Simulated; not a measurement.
Ga2S3 under strain — quadrupolar parameters

The cell is an entry of the Crystallography Open Database (COD), relaxed with PBE at fixed cell and then changed (z compressed by 2 %, ions relaxed).

```xyz
10
Lattice="5.5535 -3.1975 0.0000 5.5535 3.1975 0.0000 -3.6339 0.0000 5.8873" Properties=species:S:1:pos:R:3 pbc="T T T"
Ga    5.5668   -0.6261    0.7167
Ga    3.7499    0.6261    3.6603
Ga    1.7954   -0.4427    0.6744
Ga   -0.0215    0.4427    3.6180
S     1.8978   -2.6675    5.7571
S     3.7148    2.6675    2.8135
S     1.9297   -0.6349    2.9816
S     0.1127    0.6349    5.9252
S     7.4962    0.5154    0.0718
S     5.6793   -0.5154    3.0154
```

Sites (sets of like atoms) are named by element and the number of their first atom in this list.

The numbers come from a DFT calculation (PBE, plane waves and PAW, scalar-relativistic, 420 eV cutoff, Γ-centred 8×8×7 k-points, Fermi–Dirac smearing 0.02 eV).

V_zz is the principal component of the electric field gradient with the largest magnitude, η = (V_xx − V_yy)/V_zz and C_Q = eQV_zz/h.

Ga-69: I = 3/2, Q = 171.0 mb; S-33: I = 3/2, Q = -69.40 mb. Nuclear quadrupole moments: year-2017 set (Pyykkö).

**Question.** Give the quadrupolar parameters of the distinct sites.

**Answer.** 

```
site  atoms (order as listed)                 first shell  V_zz (10²¹ V/m²)     η  C_Q (MHz)
 Ga1                     1, 2          4 S at 2.21–2.33 Å             -5.41  0.33      -22.4
 Ga3                     3, 4          4 S at 2.21–2.32 Å             -5.63  0.14      -23.3
  S5                     5, 6  2 Ga at 2.21 Å, angle 105°            -15.50  0.50       26.0
  S7                     7, 8              3 Ga at 2.32 Å             -8.91  0.17       15.0
  S9                    9, 10         3 Ga at 2.30–2.33 Å             -8.92  0.07       15.0
```

At Ga1 and Ga3 V_zz points along its shortest bond, to S (within 5°) in each case. At S7 and S9 V_zz stands upright on the plane through its three neighbours (within 2°) in each case. At S5 V_zz stands upright on the plane of its two bonds (within 1°).

The relaxation (4 steps) took 96 s of wall time (5.9 min of CPU time) and 1.6 GiB at its peak, on 4 threads of Intel Xeon Platinum 8488C (Sapphire Rapids) (x86_64; 16 cores open to the job, memory cap 8.0 GiB, no GPU), a shared host with a load of 0.4 a core.
